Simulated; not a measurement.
All numbers below come from an electronic-structure code, DFT PBE, scalar-relativistic, plane waves, PAW. All cells share a 420 eV cutoff and Γ-centred k meshes spaced at most about 0.3 Å⁻¹ (about 0.25 or finer for metals, 2π included). No spin polarisation.

All energies are static (0 K, no zero-point motion).

Compare these two cells of Zr3Ti2C5, each relaxed at this level.

1.

```
CELL_PARAMETERS angstrom
-1.62367 1.62367 11.38645
1.62367 -1.62367 11.38645
1.62367 1.62367 -11.38645
ATOMIC_POSITIONS crystal
Zr 0.10489 0.10489 0.00000
Zr 0.89511 0.89511 0.00000
Zr 0.50000 0.50000 0.00000
Ti 0.70364 0.70364 0.00000
Ti 0.29636 0.29636 0.00000
C 0.00000 0.00000 0.00000
C 0.60530 0.60530 0.00000
C 0.20463 0.20463 0.00000
C 0.79537 0.79537 0.00000
C 0.39470 0.39470 0.00000
```

2.

```
CELL_PARAMETERS angstrom
1.61825 0.93430 13.13854
-1.61825 0.93430 13.13854
0.00000 -1.86860 13.13854
ATOMIC_POSITIONS crystal
Zr 0.70168 0.70168 0.70168
Zr 0.29832 0.29832 0.29832
Zr 0.50000 0.50000 0.50000
Ti 0.89916 0.89916 0.89916
Ti 0.10084 0.10084 0.10084
C 0.40331 0.40331 0.40331
C 0.00000 0.00000 0.00000
C 0.59669 0.59669 0.59669
C 0.20164 0.20164 0.20164
C 0.79836 0.79836 0.79836
```

Question: Which is lower in energy, and by how much?

Answer: Cell 2 is lower, by 12 meV/atom. Cell 1 has Zr and Ti ordered on rock salt sites, space group I4/mmm (No. 139), 12.0 Å³/atom and no gap on its mesh; cell 2 has Zr and Ti ordered on rock salt sites, space group R-3m (No. 166), 11.9 Å³/atom and no gap. Counting C atoms around Ti and Zr (those within 1.25 times the shortest such distance or 1.15 times the sum of covalent radii, 1.27 where that leaves under three), cell 1 and cell 2 both have Zr 6, Ti 6. Both come from invented guesses. Shaken at random and relaxed again, cell 1 came back. Shaken at random and relaxed again, cell 2 came back.

For metals, differences of a few meV/atom aren't resolved.
